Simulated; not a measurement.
**Ga2N polymorphs, one row open**

These are results of an electronic-structure code, DFT PBE, scalar-relativistic, plane waves, PAW, not measurements. Settings: cutoff 420 eV, Γ-centred meshes spaced at most about 0.3 Å⁻¹, and about 0.25 Å⁻¹ or finer for metals (2π included), Gaussian smearing. No spin polarisation.

These are static total energies at zero pressure. Rows are sorted by volume; energies count from the lowest form computed. Coordination counts N atoms around Ga (those within 1.25 times the shortest such distance or 1.15 times the sum of covalent radii; the shortest distance is added where it is long for a bond). The table shows 5 of 8 forms computed.

```tsv
row	form	source	atoms	coordination	V (Å³/atom)	gap on mesh (eV)	ΔE (meV/atom)
1	anti-cadmium iodide type, P-3m1	invented	3	Ga 3	12.9	0	103
2	C222	invented	3	Ga 2	14.0	0	0
3	P4/mmm	invented	3	Ga 4 from 2.4 Å	14.1	0	?
4	anti-fluorite type, Fm-3m	invented	3	Ga 4 from 2.5 Å	15.4	0	770
5	Fmmm	invented	3	Ga 2	15.6	0	288
```

The cell of row 3:

```xyz
3
Lattice="3.6694 0.0000 0.0000 0.0000 3.6694 0.0000 0.0000 0.0000 3.1444" Properties=species:S:1:pos:R:3 pbc="T T T"
Ga    1.8347    0.0000    1.5722
Ga    0.0000    1.8347    1.5722
N     0.0000    0.0000    0.0000
```

Question: How far above the lowest form does the open row lie?

Answer: 0.70 eV/atom, which puts it above row 5 and below row 4. Counting N atoms around Ga, row 3 has Ga 4 from 2.4 Å and the lowest form (row 2) has Ga 2.

An observed structure of this formula, if there is one, may be missing.

No dispersion correction is applied, so the spacing and binding between layers, chains or molecules are poorly described (Fmmm), and this can change margins and order among such cells. In C222, P-3m1, Fmmm, P4/mmm, Fm-3m an odd number of electrons in the primitive cell allows no gap without spin; a larger cell or a magnetic state could open one. Cells relaxed within their symmetry can be saddle points. Some structure types and database cells were kept out of the candidates from the start, so a known form may be missing.

The open row's 0.70 eV/atom fits its bonding: four Ga neighbours per N would suit nitrogen's compact 2s and 2p orbitals, but this cell surrounds each N with eight. So many Ga atoms fit around one small anion only if the contacts stretch to 2.4 Å, well beyond a normal Ga–N bond, which costs covalent overlap and electrostatic attraction. The anti-fluorite form has the same mismatch and lies higher still. Planar rather than tetrahedral coordination of Ga does not spare row 3 this penalty, though its short Ga–Ga contacts probably recover some energy by accommodating electrons left over after nitride formation.

Neither density nor Ga coordination alone sets the order. The densest form is not the lowest, and Fmmm lies above the anti-cadmium iodide type despite its lower Ga coordination, so the arrangement of the Ga–Ga contacts probably matters too. The ranking says nothing about whether any of these forms would survive decomposition into GaN and gallium metal, the natural competitor at this composition.
